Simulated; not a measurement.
**YAgAs2: settings compared**

Input:

```yaml
crystal:
  lattice:
    - [4.050302, 0.0, 0.0]
    - [0.0, 4.050302, 0.0]
    - [0.0, 0.0, 10.276039]
  atoms:
    - { symbol: "Y", position: [0.25, 0.25, 0.23632] }
    - { symbol: "Y", position: [0.75, 0.75, 0.76368] }
    - { symbol: As, position: [0.75, 0.25, 0.0] }
    - { symbol: As, position: [0.25, 0.75, 0.0] }
    - { symbol: As, position: [0.75, 0.75, 0.33565] }
    - { symbol: As, position: [0.25, 0.25, 0.66435] }
    - { symbol: Ag, position: [0.75, 0.25, 0.5] }
    - { symbol: Ag, position: [0.25, 0.75, 0.5] }
  symmetry: { tolerance: 0.0003 }
kpoints:
  mp_grid: { grid: [5, 5, 2], shift: [0, 0, 0] }
magnetization:
  spin_polarized: false
scf:
  occupations: { method: fermi_dirac, width: 0.1105 }
hamiltonian:
  pseudopotentials: { kind: paw }
  xc: pbe
basis:
  ecutwfc: 420
output:
  forces: true
  stress: true
  eigenvalues: true
```

Run with:

```bash
dft run input.yaml --threads 1 --pin off --max-ram 2560MiB --backend cpu --events-out ev --progress --plain --runs-dir out
```

Origin of the cell: a known structure type with other elements, at an estimated volume, so it need not be a known compound.

Output of this run (shortened):

```
Pseudopotentials: kind: paw
Pseudopotential: Y, paw, valence charge 11, recommended cutoff 420 eV (normal), Y.paw
Pseudopotential: As, paw, valence charge 15, recommended cutoff 420 eV (normal), As.paw
Pseudopotential: Ag, paw, valence charge 19, recommended cutoff 420 eV (normal), Ag.paw
Functional definition: PBE
  exchange = pbe_x(kappa = kappa, mu = beta*pi^2/3)
  correlation = pbe_c(beta = beta)
Crystal: 8 atoms, lattice volume = 168.578 Å³
Basis set: ecut = 420 eV, 3307 PW (Γ), exchange–correlation on 60×60×144 points (8 copies of the dense FFT grid, shifted against one another)
Bands: 72, of which v1, the nominal top of the filled ones, is band 60 counted from 1 (59 counted from 0)
Symmetry: 16 space group operations
Space group: P4/nmm (ITA 129), of the structure as read, at distance tolerance 1.7e-3 Å
[… 7 lines left out …]
Initial density: superposition of atomic densities (neutral atoms: chi_scale 0, normalization atom), corrected by the library's trained network
Functional: x = pbe(κ = 0.804, μ = 0.219515), c = pbe(β = 0.066725)
SCF iter   1: F=—  HF=-42308.637924 eV  Δρ=2.11e-3  dr2=1.92e-2
SCF iter   2: F=—  HF=-42308.640823 eV  Δρ=1.22e-3  dr2=6.59e-3
SCF iter   3: F=—  HF=-42308.641243 eV  Δρ=2.31e-4  dr2=4.08e-4
SCF iter   4: F=—  HF=-42308.641202 eV  Δρ=1.34e-4  dr2=7.49e-5
SCF iter   5: F=—  HF=-42308.641215 eV  Δρ=4.14e-5  dr2=2.37e-5
SCF iter   6: F=—  HF=-42308.641212 eV  Δρ=1.91e-5  dr2=2.97e-6
SCF iter   7: F=—  HF=-42308.641212 eV  Δρ=9.14e-6  dr2=6.03e-7
SCF iter   8: F=-42308.641212 eV  HF=-42308.641212 eV  Δρ=4.59e-6  dr2=7.59e-8
SCF 1 converged in 8 iterations: F = -42308.641212 eV  dr2 = 7.59e-8
SCF converged after 8 iterations
Free energy (F): -42308.641212 eV
Harris-Foulkes:  -42308.641212 eV  (|F-HF|=2.03e-8)
Internal energy: -42308.553493 eV  (E = F + TS)
E sigma→0 (E₀):  -42308.597353 eV
Entropy (-TS):   -0.087719 eV (-10.965 meV/atom)
Fermi energy:    12.624618 eV
--- Per-component energies (eV) ---
  E_band       = -1613.956191
  E_kinetic    = 2077.309079
  E_local      = -15538.631465  (includes V_loc(G=0)·N_el)
  E_nonlocal   = -2424.058603
  E_hartree    = 7730.477013
  E_xc         = -1036.701286
  E_vxc        = -1189.898083  (∫ρ·V_xc dr)
  E_paw        = -20794.580197  (= ΣΔE_a)
  E_vpaw       = 0.360138  (= ΣTr[D̂ρ^β])
  E_aug_tail   = 0.000677  (compensation charges beyond the density's cutoff)
  E_ewald      = -12322.368711
  E_smearing   = -0.087719  (= −TS)
  Σ components = -42308.641212   (vs F -42308.641212, Δ=0.00e0)
--- Forces (eV/Å), atoms counted from 1 ---
  atom   1  Y      0.000000     0.000000    -0.574521
  atom   2  Y      0.000000     0.000000     0.574521
  atom   3  As     0.000000     0.000000     0.000000
  atom   4  As     0.000000     0.000000     0.000000
  atom   5  As     0.000000     0.000000    -1.565214
  atom   6  As     0.000000     0.000000     1.565214
  atom   7  Ag     0.000000     0.000000     0.000000
  atom   8  Ag     0.000000     0.000000     0.000000
  max |Σ_I F_I| component: 3.47e-18 eV/Å
--- Stress (GPa, compression-positive) ---
        0.139016       0.000000       0.000000
        0.000000       0.139016       0.000000
        0.000000       0.000000       0.985486
  P = ⅓ Tr σ = 0.4212 GPa (4.212 kbar)
```

The same input was run again with these changes:

1. `hamiltonian.pseudopotentials` { kind: paw } → { kind: nc }
2. `scf.mixing.preconditioner` default → resta; `scf.n_extra_bands` default → 32; `crystal.symmetry` { tolerance: 0.0003 } → { detect: false }
3. `basis.ecutwfc` 420 → "300 eV"; `scf.mixing.algorithm` default → msr1; `scf.mixing.beta` default → 0.9
4. `kpoints.mp_grid.grid` [5, 5, 2] → [5, 4, 3]; `scf.max_iter` default → 50

```csv
run,end,SCF iterations,P (GPa),max force component (eV/Å),gap on mesh (eV),moment (μB),ΔE(σ→0) (meV/atom)
base,converged,8,0.42,1.565,none,–,0
1,converged,11,-5.67,1.587,none,–,–
2,converged,7,0.42,1.565,none,–,0.00
3,converged,8,0.58,1.627,none,–,61.84
4,converged,7,0.19,1.586,none,–,-2.52
```

Energies are compared only where functional, datasets, charge and starting cell are the same.

Not properties of the system: run 3 (too coarse or loose: `basis.ecutwfc` = "300 eV"), run 4 (a mesh that breaks the symmetry).

Caveats of the base run: the k mesh is coarse if the cell is a metal.

Run 1: the cutoff lies below the datasets' advice.
Run 3: the cutoff lies below the datasets' advice.
Run 4: the k mesh keeps only part of the crystal's symmetry.

The base run took 5.5 s on 1 thread of Intel(R) Xeon(R) Platinum 8488C (Sapphire Rapids), on a shared host, peak memory 0.54 GiB, from the program's own first density.
